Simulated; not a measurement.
The elements of this relaxed trial crystal are hidden behind letters.

```
lattice vectors (Å)
   8.0256   -2.1082    0.0000
   8.0256    2.1082    0.0000
  -3.3754    0.0000    6.6519
fractional positions
X 0.2570 0.2570 0.2769
X 0.7430 0.7430 0.7231
Z 0.0000 0.0000 0.0000
Q 0.8843 0.8843 0.5546
Q 0.1157 0.1157 0.4454
Q 0.3778 0.3778 0.0382
Q 0.6222 0.6222 0.9618
```

All numbers below come from an electronic-structure code, DFT PBE, scalar-relativistic, plane waves, PAW. Settings of the last relaxation (7-atom cell): 420 eV, 8×8×6 k points, Gaussian smearing of 0.10 eV, no spin polarisation.

```
Space group                              : C2/m (No. 12)
Conventional cell                        : a = 16.051 Å, b = 4.216 Å, c = 7.459 Å, β = 116.9°
Volume per atom                          : 32.16 Å³
Density                                  : 6.05 g/cm³
Formation energy                         : −0.14 eV/atom
Gap on the 8×8×6 mesh of the 7-atom cell : 0 eV (a metal)
```

Energies are uncorrected and count from the elements' standard states at the same level.

Task: X is a p-block element of period 5, Z is a p-block element of period 4 and Q is a p-block element of period 5. Which elements are they?

Result: X = Sn, Z = Ge, Q = Te, so the formula is Sn2GeTe4. Density times volume gives a mean mass of 6.05 × 32.16/1.6605 = 117.2 u per atom, and this set has 117.2 u. Sn has 6 Te at 3.01–3.17 Å; Ge is surrounded by 6 Te at 2.98 Å; Te on its first site has 1 Ge at 2.98 Å and 3 Sn at 3.01–3.05 Å; 1 more site not described. Other sets within the hints have nearly the same mass, so mass alone doesn't settle it; this one was computed.

These runs have no spin–orbit coupling, which can matter for Te. A structure relaxed within its symmetry needn't be a true minimum. Another cell of the same search, in R-3m, lies 21 meV/atom lower, so this cell isn't the stable form at this level.

Timing: 3 of the runs behind this (PBE cell relaxation; inputs of 7 atoms) needed 2.7 to 20 min of wall time each, on one thread of Intel Xeon at 2.7 GHz. Launch command: `dft run input.yaml --threads 1 --pin off --max-ram 2560MiB --backend cpu --events-out ev --progress --plain --runs-dir out`. The hosts were shared, so the times are rough. The program was a development build.
